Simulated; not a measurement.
An input:

```yaml
crystal:
  lattice:
    - [-2.0383382189, 2.4751223041, 1.8147828624]
    - [2.4751223041, -2.0383382189, 1.8147828624]
    - [4.2155488965, 4.2155488965, -1.0148120105]
  atoms:
    - { symbol: Yb, position: [0.0417154746, 0.9582845254, 0.0] }
    - { symbol: Yb, position: [0.7082845254, 0.2917154746, 0.5] }
hamiltonian:
  xc: pbe
  pseudopotentials:
    kind: paw_fr
    paw:
      Yb: "pseudopotentials/Yb.paw"
basis:
  ecutwfc: 420
  fft_grid_basis: typed
kpoints:
  mp_grid: { grid: [10, 10, 5], shift: [0, 0, 0] }
magnetization:
  noncollinear: true
  spin_orbit: true
scf:
  occupations: { method: fermi_dirac, width: 0.1 }
```

and its output:

```
Warning: 4 symmetry operations that the atoms keep within the bar at which the run's group was sought (crystal.symmetry.tolerance 1.0e-5, or twice it) were not taken beside the 4 unitary ones that the detection took (of a slab, those that keep its plane). If the more symmetric cell is meant, write the vectors of crystal.lattice to more decimals, or, with the positions in fractional coordinates, give it by lengths and angles (which lays the cell in the standard orientation, to which the deck's other Cartesian keys then refer), with the lengths that are meant to be equal typed equal, the angles likewise, and each angle that the symmetry fixes typed at its exact value (of a frozen-density pass: in the run whose state it reads). The detection then takes those 4 too, where the atoms keep them as a group. The lattice (crystal.lattice as typed, or as saved on a frozen-density pass laid at its state's geometry) misses each of them by more than the tolerance, the farthest off changing a squared length by the fraction 6.8e-5. The run does not impose them: its cell is that one, or, where this deck is also told that its lattice was moved onto its group, that cell laid onto the operations that were taken. If the cell is strained on purpose, what lies past the tolerance is rightly left out.
band count auto-derived: 60 (N_el = 48.0; filled up to band 48; 58 by the electrons, moments and atoms)
Engine: dft, x86_64-unknown-linux-gnu
Pseudopotentials: kind: paw_fr
Pseudopotential: Yb, paw_fr, valence charge 24, recommended cutoff 420 eV (normal) 
Functional definition: PBE
  parameter kappa = 0.804
  parameter beta = 0.06672455060314922
  exchange = pbe_x(kappa = kappa, mu = beta*pi^2/3)
  correlation = pbe_c(beta = beta)
non-collinear run that drives no moment, with spin-orbit: no starting moment large enough to seed its density (crystal.atoms[].spin), no starting occupations that ask for one, no magnetisation constraint and no magnetic field, so the semilocal B_xc is pinned to zero
Crystal: 2 atoms, lattice volume = 71.059 Å³
Basis set: ecut = 420 eV, 1389 PW (Γ)
Bands: 60, of which v1, the nominal top of the filled ones, is band 48 counted from 1 (47 counted from 0)
Symmetry: 4 space group operations + 4 with time reversal
Magnetic group: BNS 15.86 (UNI 93), of the structure as read, at distance tolerance 4.1e-5 Å
k-points: 141 of 500
Projection manifold: j_resolved (fully-relativistic pseudo-atomic orbitals)
Non-local potential: Yb, projectors of the file, l = 0: 3, l = 1: 4, l = 2: 4, l = 3: 6
PAW form: soft (Blöchl's): semilocal exchange-correlation on the pseudo side does not see the compensation charge
PAW one-centre angular grid: Yb, 590 points (default); XC on 64 Gauss nodes
Initial density: superposition of atomic densities (chi_scale 0.1, normalization cell)
Initial wavefunctions: pseudopotential atomic-orbital guess
Functional: x = pbe(κ = 0.804, μ = 0.2195149727645171), c = pbe(β = 0.06672455060314922)
SCF iter   1: F=—  HF=-27622.108786 eV  |F-HF|=—  |Δ(HF+E_count)|=         —  Δρ=4.95e-2  dr2=1.57e0  dr2_m=0.00e0 (ungated)  ethr=3.10e-3  |M|=0.00e0 ∫|m|=0.00e0 μB  |m|>n=0.0e0 m-floor=0.0e0 τ_xc=0.0e0  β_m=0.30  ⟨swp⟩=6.9  Hψ=22635  notcnv=0
spin=Noncollinear: Kerker preconditioning applied to the charge; magnetization (m_x, m_y, m_z) channels mix plain (no charge-response kernel on spin).
SCF iter   2: F=—  HF=-27622.715894 eV  |F-HF|=—  |Δ(HF+E_count)|=   6.07e-1  Δρ=7.17e-2  dr2=2.71e0  dr2_m=0.00e0 (ungated)  ethr=3.10e-3  |M|=0.00e0 ∫|m|=0.00e0 μB  |m|>n=0.0e0 m-floor=0.0e0 τ_xc=0.0e0  β_m=0.21  ⟨swp⟩=3.0  Hψ=8600  notcnv=0  defer=12  recentre
SCF iter   3: F=—  HF=-27622.056357 eV  |F-HF|=—  |Δ(HF+E_count)|=   6.60e-1  Δρ=2.12e-2  dr2=2.24e-1  dr2_m=0.00e0 (ungated)  ethr=3.10e-3  |M|=0.00e0 ∫|m|=0.00e0 μB  |m|>n=0.0e0 m-floor=0.0e0 τ_xc=0.0e0  β_m=0.60  ⟨swp⟩=3.0  Hψ=8341  notcnv=0  defer=18
SCF iter   4: F=—  HF=-27622.050558 eV  |F-HF|=—  |Δ(HF+E_count)|=   5.80e-3  Δρ=1.44e-2  dr2=1.55e-1  dr2_m=0.00e0 (ungated)  ethr=4.66e-4  |M|=0.00e0 ∫|m|=0.00e0 μB  |m|>n=0.0e0 m-floor=0.0e0 τ_xc=0.0e0  β_m=0.67  ⟨swp⟩=2.0  Hψ=7784  notcnv=0  defer=14
SCF iter   5: F=—  HF=-27622.047444 eV  |F-HF|=—  |Δ(HF+E_count)|=   3.11e-3  Δρ=9.18e-3  dr2=5.94e-2  dr2_m=0.00e0 (ungated)  ethr=3.22e-4  |M|=0.00e0 ∫|m|=0.00e0 μB  |m|>n=0.0e0 m-floor=0.0e0 τ_xc=0.0e0  β_m=0.70  ⟨swp⟩=1.0  Hψ=4275  notcnv=0  defer=14
SCF iter   6: F=—  HF=-27622.046878 eV  |F-HF|=—  |Δ(HF+E_count)|=   5.66e-4  Δρ=7.97e-3  dr2=3.90e-2  dr2_m=0.00e0 (ungated)  ethr=1.24e-4  |M|=0.00e0 ∫|m|=0.00e0 μB  |m|>n=0.0e0 m-floor=0.0e0 τ_xc=0.0e0  β_m=0.85  ⟨swp⟩=1.0  Hψ=4222  notcnv=0  defer=14
SCF iter   7: F=—  HF=-27622.045312 eV  |F-HF|=—  |Δ(HF+E_count)|=   1.57e-3  Δρ=4.06e-3  dr2=9.76e-3  dr2_m=0.00e0 (ungated)  ethr=8.13e-5  |M|=0.00e0 ∫|m|=0.00e0 μB  |m|>n=0.0e0 m-floor=0.0e0 τ_xc=0.0e0  β_m=0.54  ⟨swp⟩=1.0  Hψ=4220  notcnv=0  defer=14
SCF iter   8: F=—  HF=-27622.044845 eV  |F-HF|=—  |Δ(HF+E_count)|=   4.67e-4  Δρ=1.38e-3  dr2=1.14e-3  dr2_m=0.00e0 (ungated)  ethr=2.03e-5  |M|=0.00e0 ∫|m|=0.00e0 μB  |m|>n=0.0e0 m-floor=0.0e0 τ_xc=0.0e0  β_m=0.50  ⟨swp⟩=1.0  Hψ=4226  notcnv=0  defer=14
SCF iter   9: F=—  HF=-27622.044794 eV  |F-HF|=—  |Δ(HF+E_count)|=   5.17e-5  Δρ=2.22e-4  dr2=3.32e-5  dr2_m=0.00e0 (ungated)  ethr=2.38e-6  |M|=0.00e0 ∫|m|=0.00e0 μB  |m|>n=0.0e0 m-floor=0.0e0 τ_xc=0.0e0  β_m=0.67  ⟨swp⟩=1.2  Hψ=4273  notcnv=0  defer=14
SCF iter  10: F=—  HF=-27622.044798 eV  |F-HF|=—  |Δ(HF+E_count)|=   4.31e-6  Δρ=7.41e-5  dr2=3.37e-6  dr2_m=0.00e0 (ungated)  ethr=6.93e-8  |M|=0.00e0 ∫|m|=0.00e0 μB  |m|>n=0.0e0 m-floor=0.0e0 τ_xc=0.0e0  β_m=0.64  ⟨swp⟩=2.5  Hψ=6947  notcnv=0  defer=14
SCF iter  11: F=—  HF=-27622.044798 eV  |F-HF|=—  |Δ(HF+E_count)|=   5.57e-8  Δρ=1.05e-4  dr2=6.31e-6  dr2_m=0.00e0 (ungated)  ethr=7.01e-9  |M|=0.00e0 ∫|m|=0.00e0 μB  |m|>n=0.0e0 m-floor=0.0e0 τ_xc=0.0e0  β_m=0.82  ⟨swp⟩=2.2  Hψ=7311  notcnv=0  defer=14
SCF iter  12: F=—  HF=-27622.044798 eV  |F-HF|=—  |Δ(HF+E_count)|=   9.97e-8  Δρ=5.20e-5  dr2=1.62e-6  dr2_m=0.00e0 (ungated)  ethr=7.01e-9  |M|=0.00e0 ∫|m|=0.00e0 μB  |m|>n=0.0e0 m-floor=0.0e0 τ_xc=0.0e0  β_m=0.91  ⟨swp⟩=1.0  Hψ=4220  notcnv=0  defer=14
SCF iter  13: F=—  HF=-27622.044798 eV  |F-HF|=—  |Δ(HF+E_count)|=   4.11e-8  Δρ=2.28e-5  dr2=3.14e-7  dr2_m=0.00e0 (ungated)  ethr=3.37e-9  |M|=0.00e0 ∫|m|=0.00e0 μB  |m|>n=0.0e0 m-floor=0.0e0 τ_xc=0.0e0  β_m=0.50  ⟨swp⟩=1.1  Hψ=4247  notcnv=0  defer=14
SCF iter  14: F=-27622.044798 eV  HF=-27622.044798 eV  |F-HF|=9.82e-10  |Δ(HF+E_count)|=   3.12e-8  Δρ=1.39e-6  dr2=1.16e-9  dr2_m=0.00e0 (ungated)  ethr=2.08e-10  |M|=0.00e0 ∫|m|=0.00e0 μB  |m|>n=0.0e0 m-floor=0.0e0 τ_xc=0.0e0  ⟨swp⟩=3.0  Hψ=11474  notcnv=0
SCF 1 converged in 14 iterations: F = -27622.044798 eV  dr2 = 1.16e-9
SCF converged after 14 iterations
Magnetization: |M| = 0.0000 μB,  M = (+0.0000, +0.0000, +0.0000) μB
Absolute magnetization: 0.0000 μB (∫|m|)
  site 0: m = (+0.0000, +0.0000, +0.0000) μB, |m| = 0.0000 μB  (R = 1.52 Å)
  site 1: m = (+0.0000, +0.0000, +0.0000) μB, |m| = 0.0000 μB  (R = 1.52 Å)
Free energy (F): -27622.044798 eV
Harris-Foulkes:  -27622.044798 eV  (|F-HF|=9.82e-10)
Internal energy: -27621.788850 eV  (E = F + TS)
E sigma→0 (E₀):  -27621.916824 eV
Entropy (-TS):   -0.255948 eV (-127.974 meV/atom)
Fermi energy:    10.808559 eV
--- Per-component energies (eV) ---
  E_band       = -19.303869
  E_kinetic    = 711.485114
  E_local      = -12491.332096  (includes V_loc(G=0)·N_el)
  E_nonlocal   = 1084.707556
  E_hartree    = 5418.507643
  E_xc         = -327.335029
  E_vxc        = -407.631232  (∫ρ·V_xc dr)
  E_paw        = -14731.098791  (= ΣΔE_a)
  E_vpaw       = 246.447826  (= ΣTr[D̂ρ^β])
  E_aug_tail   = 0.000005  (compensation charges beyond the density's cutoff)
  E_ewald      = -7286.723253
  E_smearing   = -0.255948  (= −TS)
  E_closure    = 0.000000  (closes the sum)
  Σ components = -27622.044798   (vs F -27622.044798, Δ=0.00e0)
```

Launched by

```sh
dft run input.yaml --threads 1 --pin off --max-ram 3584MiB --backend cpu --events-out ev --progress --plain --runs-dir out
```

On 1 thread of Intel(R) Xeon(R) Platinum 8259CL CPU @ 2.50GHz (Skylake/Cascade Lake) (shared host) this took about 140 s of wall time and 140 s of CPU time.
